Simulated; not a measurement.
Level of theory: DFT PBE, scalar-relativistic, plane waves, PAW. Settings: cutoff 420 eV, Γ-centred meshes spaced at most about 0.3 Å⁻¹, and about 0.25 Å⁻¹ or finer for metals (2π included), Gaussian smearing. Spin is collinear in cells that carry moments; the others ran without spin or lost their moments.

All energies are static (0 K, no zero-point motion).

Task: Which of these relaxed structures of BeRhS3 is the lowest in energy?
A.
(no moments)
```xyz
5
Lattice="5.1376 0.0000 0.0000 -2.5688 4.4493 0.0000 0.0000 0.0000 4.2618" Properties=species:S:1:pos:R:3 pbc="T T T"
Be    0.0000    0.0000    2.1309
Rh    0.0000    0.0000    0.0000
S     2.5688    0.0000    0.0000
S    -1.2844    2.2247    0.0000
S     1.2844    2.2247    0.0000
```

B.
(parallel moments up to 0.4 μB)
```xyz
5
Lattice="4.9849 0.0000 0.0000 -2.4924 4.3170 0.0000 0.0000 0.0000 4.1659" Properties=species:S:1:pos:R:3 pbc="T T T"
Be    0.0000    0.0000    2.0830
Rh    0.0000    0.0000    0.0000
S     2.4924    0.0000    2.0830
S    -1.2462    2.1585    2.0830
S     1.2462    2.1585    2.0830
```

C.
(no moments)
```xyz
5
Lattice="4.2233 0.0000 0.0000 0.0000 4.2233 0.0000 0.0000 0.0000 4.2233" Properties=species:S:1:pos:R:3 pbc="T T T"
Be    0.0000    0.0000    0.0000
Rh    2.1117    2.1117    2.1117
S     2.1117    0.0000    0.0000
S     0.0000    2.1117    0.0000
S     0.0000    0.0000    2.1117
```

D.
(no moments)
```xyz
5
Lattice="4.6186 0.0000 0.0000 0.0000 4.6186 0.0000 0.0000 0.0000 4.6186" Properties=species:S:1:pos:R:3 pbc="T T T"
Be    2.3093    2.3093    2.3093
Rh    0.0000    0.0000    0.0000
S     2.3093    0.0000    0.0000
S     0.0000    2.3093    0.0000
S     0.0000    0.0000    2.3093
```

Result: C. The next of these, A, lies 148 meV/atom higher. Forms: C cubic perovskite type, Pm-3m; A P6/mmm; D cubic perovskite type, Pm-3m; B P6/mmm. Counting S atoms around Be and Rh (those within 1.25 times the shortest such distance or 1.15 times the sum of covalent radii; the shortest distance is added where it is long for a bond): C has Be 6, Rh 12 from 3.0 Å; A has Be 12 from 3.3 Å, Rh 6; D has Be 12 from 3.3 Å, Rh 6; B has Be 6 from 2.5 Å, Rh 12 from 3.2 Å. All come from invented guesses. The lowest form computed isn't among them: it has space group P4/mmm (No. 123), 18.3 Å³/atom and lies 158 meV/atom below the best shown. Even the lowest of the cells shown lies +0.53 eV/atom against the elements.

In Pm-3m at 15.1 Å³/atom, P6/mmm at 19.5 Å³/atom, Pm-3m at 19.7 Å³/atom an odd number of electrons in the primitive cell allows no gap without spin; a larger cell or a magnetic state could open one. The magnetic state reached may not be the lowest. Cells relaxed within their symmetry can be saddle points. Some structure types and database cells were kept out of the candidates from the start, so a known form may be missing.
